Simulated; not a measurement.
Computed with DFT PBE, scalar-relativistic, plane waves, PAW. Settings: cutoff 420 eV, Γ-centred meshes spaced at most about 0.3 Å⁻¹, and about 0.25 Å⁻¹ or finer for metals (2π included), Gaussian smearing. No spin polarisation.

Each guess is relaxed in cell and atoms at zero pressure, on a coarse mesh first where it starts far from rest and then on a converged one. The steps can't lower the symmetry of the start, but it can rise. Energies are static (0 K, no zero-point motion).

Two unrelaxed guesses for Ta3WN2:

A.

```xyz
6
Lattice="5.5517 0.0000 0.0000 -2.7759 4.8079 0.0000 0.0000 0.0000 3.1183" Properties=species:S:1:pos:R:3 pbc="T T T"
Ta    2.7758    0.0000    1.5592
Ta    1.3879    2.4040    1.5592
Ta   -1.3879    2.4040    1.5592
W     0.0000    0.0000    0.0000
N     0.0000    3.2053    0.0000
N     2.7759    1.6026    0.0000
```

B.

```xyz
6
Lattice="2.4874 1.4361 3.9878 -2.4874 1.4361 3.9878 0.0000 -2.8721 3.9878" Properties=species:S:1:pos:R:3 pbc="T T T"
Ta    1.2437    0.7180    1.9939
Ta    0.0000   -1.4361    1.9939
Ta   -1.2437    0.7180    1.9939
W     0.0000    0.0000    0.0000
N     0.0000    0.0000    4.5075
N     0.0000    0.0000    7.4558
```

Question: Where do they end, and which end is lower?

Answer: A ends lower, by 1.03 eV/atom. A: P6/mmm at 13.9 Å³/atom → P6/mmm at 13.6 Å³/atom; B: R-3m at 14.2 Å³/atom → R-3m at 22.7 Å³/atom. Counting N atoms around Ta and W (those within 1.25 times the shortest such distance or 1.15 times the sum of covalent radii, 1.27 where that leaves under three; the shortest distance is added where it exceeds 1.18 times the sum of covalent radii), the end of A has Ta 4, W 6 from 3.4 Å and the end of B has Ta 2, W 2. End of A. Conventional cell: a = 5.817 Å, c = 2.794 Å. Ta is surrounded by 4 N at 2.18 Å, 6 Ta at 2.79–2.91 Å and 4 W at 3.23 Å; W has 2 W at 2.79 Å and 12 Ta at 3.23 Å; around N lie 6 Ta at 2.18 Å. End of B. Conventional cell: a = 6.820 Å, c = 10.135 Å. Ta is surrounded by 2 N at 2.04 Å, 2 W at 2.59 Å and 4 Ta at 3.41 Å; W is surrounded by 2 N at 2.23 Å and 6 Ta at 2.59 Å; around N lie 3 Ta at 2.04 Å and 1 W at 2.23 Å.

Ends held by symmetry can be saddle points. These runs have no spin–orbit coupling, which can matter for Ta and W.
